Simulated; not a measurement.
The calculation used DFT PBE, scalar-relativistic, plane waves, PAW. All cells share a 420 eV cutoff and Γ-centred k meshes spaced at most about 0.3 Å⁻¹ (about 0.25 or finer for metals, 2π included). Spin is collinear.

Each guess is relaxed in cell and atoms at zero pressure, on a coarse mesh first where it starts far from rest and then on a converged one. The steps can't lower the symmetry of the start, but it can rise. Energies are static (0 K, no zero-point motion).

Two unrelaxed guesses for CaSi2N3:

A.

```
CELL_PARAMETERS angstrom
3.90729 0.00000 0.00000
-1.95364 3.38381 0.00000
0.00000 0.00000 6.61469
ATOMIC_POSITIONS crystal
Ca 0.00000 0.00000 0.50000
Si 0.00000 0.00000 0.18537
Si 0.00000 0.00000 0.81463
N 0.50000 0.00000 0.50000
N 0.00000 0.50000 0.50000
N 0.50000 0.50000 0.50000
```

B.

```
CELL_PARAMETERS angstrom
3.75793 0.00000 0.00000
0.00000 3.75793 0.00000
0.00000 0.00000 7.08429
ATOMIC_POSITIONS crystal
Ca 0.50000 0.50000 0.50000
Si 0.50000 0.50000 0.21798
Si 0.50000 0.50000 0.78202
N 0.50000 0.50000 0.00000
N 0.00000 0.00000 0.00000
N 0.00000 0.00000 0.50000
```

Question: Do they relax into the same structure? If not, which is lower?

Answer: No. B ends lower, by 1.03 eV/atom. A: P6/mmm at 14.6 Å³/atom → P6/mmm at 25.0 Å³/atom; B: P4/mmm at 16.7 Å³/atom → P4/mmm at 17.0 Å³/atom. Counting N atoms around Ca and Si (those within 1.25 times the shortest such distance or 1.15 times the sum of covalent radii, 1.27 where that leaves under three; the shortest distance is added where it exceeds 1.18 times the sum of covalent radii), the end of A has Ca 6, Si 6 from 3.9 Å and the end of B has Ca 4, Si 1. The end of A holds Si–Si pairs (shortest 2.28 Å); in the end of B the shortest Si–Si distance is 3.24 Å. End of A. Conventional cell: a = 4.458 Å, c = 8.723 Å. Ca has 6 N at 2.23 Å; around Si lies 1 Si at 2.28 Å; N has 4 N at 2.23 Å and 2 Ca at 2.23 Å. End of B. Conventional cell: a = 3.238 Å, c = 9.706 Å. Ca is surrounded by 4 N at 2.29 Å; Si is surrounded by 1 N at 1.67 Å; N on its first site has 2 Si at 1.67 Å and 4 N at 2.29 Å; 2 more sites not described.

Ends held by symmetry can be saddle points. Neither end is the lowest form computed: that has space group P6/mmm (No. 191) and lies 1.76 eV/atom below the better end. Even the lowest of the cells shown lies +1.23 eV/atom against the elements. The magnetic state reached may not be the lowest. Some types were kept out of the candidates beforehand, so the set may lack a known form.
